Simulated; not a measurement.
Structure optimisation: hafnium, simple cubic

All numbers below come from an electronic-structure code, DFT, RPBE, plane waves (420 eV) with PAW, scalar-relativistic. (PAW data from PBE, frozen cores regenerated.)

k-point mesh 11×11×11, Fermi-Dirac smearing 0.1 eV, no spin polarisation. Cell and atoms relax.

Starting structure:

```yaml
crystal:
  lattice:
    - [2.8913220498, 0.0, 0.0]
    - [0.0, 2.8913220498, 0.0]
    - [0.0, 0.0, 2.8913220498]
  atoms:
    - { symbol: Hf, position: [0.0, 0.0, 0.0] }
hamiltonian:
  xc: rpbe
  pseudopotentials:
    kind: paw
    paw:
      Hf: "pseudopotentials/Hf.paw"
basis:
  ecutwfc: 420
  fft_grid_basis: typed
kpoints:
  mp_grid: { grid: [11, 11, 11], shift: [0, 0, 0] }
magnetization:
  spin_polarized: false
scf:
  occupations: { method: fermi_dirac, width: 0.1 }
relax:
  max_steps: 60
  f_tol: 0.01
  cell: {}
```

Task: What cell does the relaxation end in?

Result: Pm-3m with a = 2.949 Å; 25.65 Å³ per atom against 24.17 at the start (6.1 %).

Task: How much energy does the relaxation gain?

Result: 19.9 meV per atom.

Run time: the RPBE relaxation behind this took 4 s on 2 threads of Intel Xeon Platinum 8259CL (Skylake/Cascade Lake). Command: `dft run input.yaml --threads 2 --pin off --max-ram 5120MiB --backend cpu --events-out ev --progress --plain --runs-dir out`. The host was shared, and the program was a development build.
